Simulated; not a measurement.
Method: DFT PBE, scalar-relativistic, plane waves, PAW. Settings: cutoff 420 eV, Γ-centred meshes spaced at most about 0.3 Å⁻¹, and about 0.25 Å⁻¹ or finer for metals (2π included), Gaussian smearing. No spin polarisation.

All energies are static (0 K, no zero-point motion).

Problem. Order these relaxed structures of LuIn2BrO2 by energy, lowest first, with the energy over the lowest of them.
A.

Space group P-3m1 (No. 164). a = 3.506 Å, b = 3.506 Å, c = 11.287 Å, α = 90.00°, β = 90.00°, γ = 120.00°
| atom | site | symmetry | x | y | z |
| --- | --- | --- | --- | --- | --- |
| Lu | 1b | -3m. | 0.0000 | 0.0000 | 0.5000 |
| In | 2d | 3m. | 0.6667 | 0.3333 | 0.2172 |
| Br | 1a | -3m. | 0.0000 | 0.0000 | 0.0000 |
| O | 2d | 3m. | 0.6667 | 0.3333 | 0.5954 |

B.

Space group P4/mmm (No. 123). a = 4.443 Å, b = 4.443 Å, c = 6.415 Å, α = 90.00°, β = 90.00°, γ = 90.00°
```
atom  site  symmetry       x       y       z
  Lu    1c     4/mmm  0.5000  0.5000  0.0000
  In    2g       4mm  0.0000  0.0000  0.2528
  Br    1d     4/mmm  0.5000  0.5000  0.5000
   O    2f      mmm. 0.0000  0.5000  0.0000
```

C.

Space group R3m:H (No. 160). a = 3.686 Å, b = 3.686 Å, c = 38.085 Å, α = 90.00°, β = 90.00°, γ = 120.00°
```
atom  site  symmetry       x       y       z
  Lu    3a        3m  0.3333  0.6667  0.2853
  In    3a        3m  0.6667  0.3333  0.1984
  In    3a        3m  0.3333  0.6667  0.0515
  Br    3a        3m  0.0000  0.0000  0.1027
   O    3a        3m  0.6667  0.3333  0.2962
   O    3a        3m  0.3333  0.6667  0.2325
```

D.

Space group P4mm (No. 99). a = 3.859 Å, b = 3.859 Å, c = 8.943 Å, α = 90.00°, β = 90.00°, γ = 90.00°
```tsv
atom	site	symmetry	x	y	z
Lu	1b	4mm	0.5000	0.5000	0.0415
In	1b	4mm	0.5000	0.5000	0.5337
In	1a	4mm	0.0000	0.0000	0.2856
Br	1a	4mm	0.0000	0.0000	0.8327
O	2c	2mm.	0.5000	0.0000	0.1533
```

Solution. D (0 meV/atom), A (74 meV/atom), C (98 meV/atom), B (135 meV/atom). All come from invented guesses.

For metals, differences of a few meV/atom aren't resolved. No dispersion correction is applied, so the spacing and binding between layers, chains or molecules are poorly described (R3m), and this can change margins and order among such cells. Cells relaxed within their symmetry can be saddle points. Some structure types and database cells were kept out of the candidates from the start, so a known form may be missing.
